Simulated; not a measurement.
All numbers below come from DFT PBE, scalar-relativistic, plane waves, PAW. Settings: cutoff 420 eV, Γ-centred meshes spaced at most about 0.3 Å⁻¹, and about 0.25 Å⁻¹ or finer for metals (2π included), Gaussian smearing. No spin polarisation.

These are static total energies at zero pressure.

Question: Order these relaxed structures of SiP7 by energy, lowest first, with the energy over the lowest of them.
A. Space group P-3m1 (No. 164), trigonal, a = 6.716 Å, c = 8.924 Å. Around Si lie 3 P at 2.32 Å and 1 Si at 2.76 Å; around P on a site of symmetry m lie 3 P at 2.25–2.29 Å; P on a second site of symmetry m is surrounded by 2 P at 2.25 Å and 1 Si at 2.32 Å; P on a site of symmetry 3m is surrounded by 3 P at 2.29 Å.
B. Space group R3m (No. 160), trigonal, a = 6.926 Å, c = 9.579 Å. Si is surrounded by 3 P at 2.37 Å and 3 P at 2.78 Å; P on a site of symmetry m is surrounded by 3 P at 2.27–2.32 Å and 3 P at 2.84–2.90 Å; P on a site of symmetry 3m is surrounded by 3 P at 2.32 Å; P on a second site of symmetry m has 2 P at 2.27 Å, 1 Si at 2.37 Å, 1 Si at 2.78 Å and 2 P at 2.90 Å.

Answer: B (0 meV/atom), A (48 meV/atom). Counting P atoms around Si (those within 1.25 times the shortest such distance or 1.15 times the sum of covalent radii; a plus sign parts nearer from farther groups): B has Si 3+3; A has Si 3. B and A both hold P–P nets. Both come from invented guesses.

No dispersion correction is applied, so the spacing and binding between layers, chains or molecules are poorly described (P-3m1), and this can change margins and order among such cells. In R3m an odd number of electrons in the primitive cell allows no gap without spin; a larger cell or a magnetic state could open one. Cells relaxed within their symmetry can be saddle points. Some structure types and database cells were kept out of the candidates from the start, so a known form may be missing.
